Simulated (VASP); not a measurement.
# MoS2 in VASP: a series of runs

The runs below take MoS2 through relaxation of the atoms, single point, with LDA.

Everything below comes from runs of VASP 6.6.1. Logs are shortened: lines on timing, memory, paths and dates and some standing lists are left out, and cuts for length are marked.

## 1. The slab as given

The cell holds a slab with vacuum, 3 atoms: a = 3.160 Å, b = 3.160 Å, c = 20.000 Å, α = 90.00°, β = 90.00°, γ = 120.00°.

## 2. Relaxation of the atoms, LDA

Input file INCAR:

```
PREC = Accurate ; ENCUT = 520
EDIFF = 1E-6 ; ISMEAR = -1
SIGMA = 0.05 ; LREAL = False
LASPH = True ; NELM = 80
ALGO = Normal ; ISIF = 2
LWAVE = False ; LCHARG = False
IBRION = 2 ; NSW = 40
EDIFFG = -0.005 ; KPAR = 4
```

Input file KPOINTS:

```
Automatic mesh
0
Gamma
  12 12 1
```

Input file POSCAR:

```
MoS2
1.0
    3.1600000000      0.0000000000      0.0000000000
   -1.5800000000      2.7366402760      0.0000000000
    0.0000000000      0.0000000000     20.0000000000
Mo S
1 2
Direct
    0.3333333333      0.6666666667      0.5000000000
    0.6666666667      0.3333333333      0.5782500000
    0.6666666667      0.3333333333      0.4217500000
```

Potentials or basis: VASP PAW LDA potentials, release 64 (Mo_sv, S).

On the command line:

```bash
cat potpaw_LDA.64/Mo_sv/POTCAR potpaw_LDA.64/S/POTCAR > POTCAR
mpirun -np 4 vasp_std > vasp.out
```

OUTCAR:

```text
PREC = Accurate
   ENCUT = 520
   EDIFF = 1E-6
   ISMEAR = -1
   LREAL = False
   LASPH = True
   NELM = 80
   ISIF = 2
   IBRION = 2
   NSW = 40
   EDIFFG = -0.005

 ion  position               nearest neighbor table
   1  0.333  0.667  0.500-   2 2.40   3 2.40   2 2.40   3 2.40   2 2.40   3 2.40
   2  0.667  0.333  0.578-   1 2.40   1 2.40   1 2.40
   3  0.667  0.333  0.422-   1 2.40   1 2.40   1 2.40

  LATTYP: Found a hexagonal cell.
 ALAT       =     3.1600000000
 C/A-ratio  =     6.3291139241

  Lattice vectors:

 A1 = (   3.1600000000,   0.0000000000,   0.0000000000)
 A2 = (  -1.5800000000,   2.7366402760,   0.0000000000)
 A3 = (   0.0000000000,   0.0000000000,  20.0000000000)

Analysis of symmetry for initial positions (statically):
=====================================================================
 Subroutine PRICEL returns:
 Original cell was already a primitive cell.

 Routine SETGRP: Setting up the symmetry group for a
 hexagonal supercell.

 Subroutine GETGRP returns: Found 12 space group operations
 (whereof 12 operations were pure point group operations)
 out of a pool of 24 trial point group operations.

The static configuration has the point symmetry D_3h.

Analysis of symmetry for dynamics (positions and initial velocities):
=====================================================================
 Subroutine PRICEL returns:
 Original cell was already a primitive cell.

 Routine SETGRP: Setting up the symmetry group for a
 hexagonal supercell.

 Subroutine GETGRP returns: Found 12 space group operations
 (whereof 12 operations were pure point group operations)
 out of a pool of 24 trial point group operations.

The dynamic configuration has the point symmetry D_3h.

 Subroutine INISYM returns: Found 12 space group operations
 (whereof 12 operations are pure point group operations),
 and found     1 'primitive' translations

----------------------------------------------------------------------------------------

                                     Primitive cell

  volume of cell :     172.9557

  direct lattice vectors                    reciprocal lattice vectors
     3.160000000  0.000000000  0.000000000     0.316455696  0.182705781  0.000000000
    -1.580000000  2.736640276  0.000000000     0.000000000  0.365411563  0.000000000
     0.000000000  0.000000000 20.000000000     0.000000000  0.000000000  0.050000000

  length of vectors
     3.160000000  3.160000000 20.000000000     0.365411563  0.365411563  0.050000000

  position of ions in fractional coordinates (direct lattice)
     0.333333333  0.666666667  0.500000000
[... 67 lines left out ...]
   ICHARG =      2    charge: 1-file 2-atom 10-const
   ISPIN  =      1    spin polarized calculation?
   LNONCOLLINEAR =      F non collinear calculations
   LSORBIT =      F    spin-orbit coupling
   LASPH  =      T    aspherical Exc in radial PAW
   ENCUT  =  520.0 eV  38.22 Ry    6.18 a.u.   5.88  5.88 37.19*2*pi/ulx,y,z
   NELM   =     80;   NELMIN=  2; NELMDL= -5     # of ELM steps
   EDIFF  = 0.1E-05   stopping-criterion for ELM
   LREAL  =      F    real-space projection
   EDIFFG = -.5E-02   stopping-criterion for IOM
   NSW    =     40    number of steps for IOM
   IBRION =      2    ionic relax: 0-MD 1-quasi-New 2-CG
   NFREE  =      1    steps in history (QN), initial steepest desc. (CG)
   ISIF   =      2    stress and relaxation
   ISYM   =      2    0-nonsym 1-usesym 2-fastsym
   POTIM  = 0.5000    time-step for ionic-motion
   TEBEG  =    0.0;   TEEND  =   0.0 temperature during run
   PSTRESS=    0.0 pullay stress
   NELECT =      26.0000    total number of electrons
   NUPDOWN=      -1.0000    fix difference up-down
   EMIN   =  10.00;   EMAX   =-10.00  energy-range for DOS
   EFERMI =   0.00;   METHOD = LEGACY
   ISMEAR =    -1;   SIGMA  =   0.05  broadening in eV -4-tet -1-fermi 0-gaus
   EFERMI_NEDOS =   21; number of points for ismear=-14 and -15
   IALGO  =     38    algorithm
   IMIX   =      4    mixing-type and parameters
     AMIX     =   0.40;   BMIX     =  1.00
     AMIX_MAG =   1.60;   BMIX_MAG =  1.00
  volume/ion in A,a.u.               =      57.65       389.05
  Fermi-wavevector in a.u.,A,eV,Ry     =   0.870471  1.644952 10.309405  0.757720
  Thomas-Fermi vector in A             =   1.989441
   LORBIT       =      0    0 simple, 1 ext, 2 COOP (PROOUT), +10 PAW based schemes
   GGA     = CA    functional components
   LHFCALC =     F    Hartree Fock is set to
   AEXX    =    0.0000 exact exchange contribution
   IVDW    =     0    specifies the selected vdW correction
   LEPSILON=     F    determine dielectric tensor
   LRPA    =     F    only Hartree local field effects (RPA)
 conjugate gradient relaxation of ions
 non-spin polarized calculation
  energy-cutoff  :      520.00
  volume of cell :      172.96
 maximum number of plane-waves:      4676
 NGX is ok and might be reduce to    24
   NGX = 11   NGY = 11   NGZ = 75

--------------------------------------- Ionic step        1  -------------------------------------------

 number of electron      26.0000001 magnetization

 Free energy of the ion-electron system (eV)
  ---------------------------------------------------
  ext. energy  EPLUGINS =         0.00000000
  ---------------------------------------------------
  free energy    TOTEN  =       -24.34045851 eV

  energy without entropy =      -24.34045851  energy(sigma->0) =      -24.34045851

------------------------ aborting loop because EDIFF is reached ----------------------------------------

  FORCE on cell =-STRESS in cart. coord.  units (eV):
  Direction    XX          YY          ZZ          XY          YZ          ZX
  --------------------------------------------------------------------------------------
  -------------------------------------------------------------------------------------
  Total       -1.6760041     -1.6760041     -1.5359388      0.0000000      0.0000000     -0.0000000
  in kB      -15.5256888    -15.5256888    -14.2281912      0.0000000      0.0000000     -0.0000000
  external PRESSURE =     -15.0931896 kB  Pullay stress =       0.0000000 kB
[... 61 lines left out ...]
--------------------------------------- Ionic step        3  -------------------------------------------

 number of electron      26.0000001 magnetization

 Free energy of the ion-electron system (eV)
  ---------------------------------------------------
  ext. energy  EPLUGINS =         0.00000000
  ---------------------------------------------------
  free energy    TOTEN  =       -24.35279873 eV

  energy without entropy =      -24.35279872  energy(sigma->0) =      -24.35279873

 E-fermi :  -1.3268     XC(G=0):  -3.8993

 val. band max:       -2.1692586612   @ k =   0.0000   0.0000   0.0000
 cond. band min:      -0.5176092056   @ k =   0.3333   0.3333   0.0000
 fundamental gap:      1.6516494556
 Fermi energy:        -1.3268272325

 k-point     1 :       0.0000    0.0000    0.0000
  band No.  band energies     occupation
      1     -62.6525      2.00000
      2     -37.0200      2.00000
      3     -36.7770      2.00000
      4     -36.7770      2.00000
      5     -16.3399      2.00000
      6     -14.9245      2.00000
[... 399 lines left out ...]
  FREE ENERGIE OF THE ION-ELECTRON SYSTEM (eV)
  ---------------------------------------------------
  free  energy   TOTEN  =       -24.3527987296 eV

  energy  without entropy=      -24.3527987248  energy(sigma->0) =      -24.35279873

 reached required accuracy - stopping structural energy minimisation
```

OSZICAR:

```text
N       E                     dE             d eps       ncg     rms          rms(c)
DAV:   1     0.188080238991E+03    0.18808E+03   -0.13656E+04   838   0.123E+03
DAV:   2    -0.143411163484E+02   -0.20242E+03   -0.19970E+03   881   0.286E+02
DAV:   3    -0.256689565429E+02   -0.11328E+02   -0.11285E+02   843   0.672E+01
DAV:   4    -0.258533233465E+02   -0.18437E+00   -0.18398E+00   889   0.876E+00
[... 29 lines left out ...]
       N       E                     dE             d eps       ncg     rms          rms(c)
DAV:   1    -0.243527680311E+02   -0.51011E-04   -0.89722E-03   646   0.474E-01    0.872E-02
DAV:   2    -0.243527988788E+02   -0.30848E-04   -0.40163E-04   730   0.125E-01    0.558E-02
DAV:   3    -0.243527977924E+02    0.10865E-05   -0.10116E-05   812   0.260E-02    0.293E-02
DAV:   4    -0.243527987296E+02   -0.93729E-06   -0.81970E-06   725   0.169E-02
   3 F= -.24352799E+02 E0= -.24352799E+02  d E =-.123402E-01
```

Run time: 44 s. Hardware: 4 MPI ranks of Intel Xeon Platinum 8259CL at 2.50GHz (Skylake/Cascade Lake), shared host; peak memory 0.25 GiB.

What came out:

| Quantity | Value |
| --- | --- |
| Free energy | -24.3528 eV |
| Energy gained by relaxing | 4.1 meV/atom |
| Ionic steps | 3 |
| Band gap on the k mesh | 1.65 eV, indirect (least direct gap 1.72 eV) |

The path:
| step | energy change (eV) | largest force (eV/Å) | pressure (GPa) |
| --- | --- | --- | --- |
| 1 | 0.0000 | 0.4826 | -1.51 |
| 2 | -0.0123 | 0.0390 | -0.79 |
| 3 | -0.0123 | 0.0003 | -0.74 |

Final structure:
```xyz
3
Lattice="3.1600 0.0000 0.0000 -1.5800 2.7366 0.0000 0.0000 0.0000 20.0000" Properties=species:S:1:pos:R:3 pbc="T T T"
Mo    0.0000    1.8244   10.0000
S     1.5800    0.9122   11.5397
S     1.5800    0.9122    8.4603
```

Levels at points of the mesh, in eV from the valence-band top:
```tsv
k point	band 11	band 12	band 13	band 14	band 15	band 16
(0.00, 0.00, 0.00)	-1.59	-1.59	0.00	2.82	2.82	3.14
(0.50, 0.00, 0.00)	-1.85	-0.99	-0.65	2.28	2.82	3.92
```

LDA gaps usually lie below the measured ones, often by a third to a half.

## 3. Single point, LDA, spin-orbit coupling, no magnetisation

Input file INCAR:

```
SYSTEM = MoS2
ALGO = Normal ; EDIFF = 1E-6
ENCUT = 520 ; GGA = CA
GGA_COMPAT = .False. ; ISIF = 2
ISMEAR = -1 ; KPAR = 4
LASPH = .True. ; LCHARG = .False.
LMAXMIX = 4 ; LORBIT = 11
LREAL = .False. ; LSORBIT = .True.
LWAVE = .False. ; MAGMOM = 0 0 0 0 0 0 0 0 0
NBANDS = 39 ; NELM = 80
PREC = Accurate ; SIGMA = 0.05
```

Input file KPOINTS:

```
k-points
0
Gamma
  12 12 1
  0 0 0
```

Input file POSCAR:

```
MoS2                                    
1.0
    3.1600000000      0.0000000000      0.0000000000
   -1.5800000000      2.7366402760      0.0000000000
    0.0000000000      0.0000000000     20.0000000000
  Mo              S             
     1     2
Direct
     0.3333333332999970    0.6666666667000030    0.5000000000000000
     0.6666666667000030    0.3333333332999970    0.5769871375749409
     0.6666666667000030    0.3333333332999970    0.4230128624250591
```

Potentials or basis: VASP PAW LDA potentials, release 64 (Mo_sv, S).

On the command line:

```bash
cat potpaw_LDA.64/Mo_sv/POTCAR potpaw_LDA.64/S/POTCAR > POTCAR
mpirun -np 4 vasp_ncl > vasp.out
```

OUTCAR:

```text
SYSTEM = MoS2
   EDIFF = 1E-6
   ENCUT = 520
   GGA = CA
   ISIF = 2
   ISMEAR = -1
   LASPH = .True.
   LORBIT = 11
   LREAL = .False.
   LSORBIT = .True.
   NELM = 80
   PREC = Accurate

 ion  position               nearest neighbor table
   1  0.333  0.667  0.500-   2 2.39   3 2.39   2 2.39   3 2.39   2 2.39   3 2.39
   2  0.667  0.333  0.577-   1 2.39   1 2.39   1 2.39
   3  0.667  0.333  0.423-   1 2.39   1 2.39   1 2.39

  LATTYP: Found a hexagonal cell.
 ALAT       =     3.1600000000
 C/A-ratio  =     6.3291139241

  Lattice vectors:

 A1 = (   3.1600000000,   0.0000000000,   0.0000000000)
 A2 = (  -1.5800000000,   2.7366402760,   0.0000000000)
 A3 = (   0.0000000000,   0.0000000000,  20.0000000000)

Analysis of symmetry for initial positions (statically):
=====================================================================
 Subroutine PRICEL returns:
 Original cell was already a primitive cell.

 Routine SETGRP: Setting up the symmetry group for a
 hexagonal supercell.

 Subroutine GETGRP returns: Found 12 space group operations
 (whereof 12 operations were pure point group operations)
 out of a pool of 24 trial point group operations.

The static configuration has the point symmetry D_3h.

Analysis of symmetry for dynamics (positions and initial velocities):
=====================================================================
 Subroutine PRICEL returns:
 Original cell was already a primitive cell.

 Routine SETGRP: Setting up the symmetry group for a
 hexagonal supercell.

 Subroutine GETGRP returns: Found 12 space group operations
 (whereof 12 operations were pure point group operations)
 out of a pool of 24 trial point group operations.

The dynamic configuration has the point symmetry D_3h.

Analysis of structural, dynamic, and magnetic symmetry:
[... 1180 lines left out ...]
 POSITION                                       TOTAL-FORCE (eV/Angst)
 -----------------------------------------------------------------------------------
     -0.00000      1.82443     10.00000        -0.000000     -0.000000      0.000000
      1.58000      0.91221     11.53974         0.000000      0.000000      0.001449
      1.58000      0.91221      8.46026         0.000000     -0.000000     -0.001449
 -----------------------------------------------------------------------------------
    total drift:                                0.000000     -0.000000     -0.000000

  FREE ENERGIE OF THE ION-ELECTRON SYSTEM (eV)
  ---------------------------------------------------
  free  energy   TOTEN  =       -24.4550499452 eV

  energy  without entropy=      -24.4550499397  energy(sigma->0) =      -24.45504994

 Spin-Orbit-Coupling matrix elements

 Ion:    1  E_soc:     -0.1994485
 l=   1
     0.0000000    -0.0306348    -0.0306662
    -0.0306348     0.0000000    -0.0306348
    -0.0306662    -0.0306348     0.0000000
 l=   2
     0.0000000    -0.0004921     0.0000000    -0.0004921    -0.0021855
    -0.0004921     0.0000000    -0.0016074    -0.0004199    -0.0004921
     0.0000000    -0.0016074     0.0000000    -0.0016074     0.0000000
    -0.0004921    -0.0004199    -0.0016074     0.0000000    -0.0004921
    -0.0021855    -0.0004921     0.0000000    -0.0004921     0.0000000
 l=   3
     0.0000000     0.0000000     0.0000000     0.0000000     0.0000000     0.0000000     0.0000000
     0.0000000     0.0000000     0.0000000     0.0000000     0.0000000     0.0000000     0.0000000
     0.0000000     0.0000000     0.0000000     0.0000000     0.0000000     0.0000000     0.0000000
     0.0000000     0.0000000     0.0000000     0.0000000     0.0000000     0.0000000     0.0000000
[... 29 lines left out ...]
 l=   2
     0.0000000     0.0000000     0.0000000     0.0000000     0.0000000
     0.0000000     0.0000000     0.0000000     0.0000000     0.0000000
     0.0000000     0.0000000     0.0000000     0.0000000     0.0000000
     0.0000000     0.0000000     0.0000000     0.0000000     0.0000000
     0.0000000     0.0000000     0.0000000     0.0000000     0.0000000
 l=   3
     0.0000000     0.0000000     0.0000000     0.0000000     0.0000000     0.0000000     0.0000000
     0.0000000     0.0000000     0.0000000     0.0000000     0.0000000     0.0000000     0.0000000
     0.0000000     0.0000000     0.0000000     0.0000000     0.0000000     0.0000000     0.0000000
     0.0000000     0.0000000     0.0000000     0.0000000     0.0000000     0.0000000     0.0000000
     0.0000000     0.0000000     0.0000000     0.0000000     0.0000000     0.0000000     0.0000000
     0.0000000     0.0000000     0.0000000     0.0000000     0.0000000     0.0000000     0.0000000
     0.0000000     0.0000000     0.0000000     0.0000000     0.0000000     0.0000000     0.0000000

 total charge

# of ion       s       p       d       tot
------------------------------------------
    1        2.302   6.233   4.007  12.542
    2        1.361   2.342   0.000   3.703
    3        1.361   2.342   0.000   3.703
--------------------------------------------------
tot          5.023  10.917   4.007  19.947

 magnetization (x)

# of ion       s       p       d       tot
------------------------------------------
    1        0.000  -0.000  -0.000  -0.000
    2       -0.000   0.000   0.000   0.000
    3        0.000  -0.000   0.000  -0.000
--------------------------------------------------
tot         -0.000   0.000  -0.000   0.000

 magnetization (y)

# of ion       s       p       d       tot
------------------------------------------
    1        0.000   0.000   0.000   0.000
    2        0.000   0.000   0.000   0.000
    3        0.000   0.000   0.000   0.000
--------------------------------------------------
tot          0.000   0.000   0.000   0.000

 magnetization (z)

# of ion       s       p       d       tot
------------------------------------------
    1        0.000   0.000   0.000   0.000
    2       -0.000  -0.000   0.000  -0.000
    3       -0.000  -0.000   0.000  -0.000
--------------------------------------------------
tot         -0.000  -0.000   0.000  -0.000
```

It took 4.2 min on 4 MPI ranks of Intel Xeon Platinum 8259CL at 2.50GHz (Skylake/Cascade Lake), shared host; peak memory 0.65 GiB.

Results:

```yaml
Free_energy: -24.4550 eV
Valence_electrons_inside_the_program's_atomic_spheres: Mo 12.54; S 3.70
```
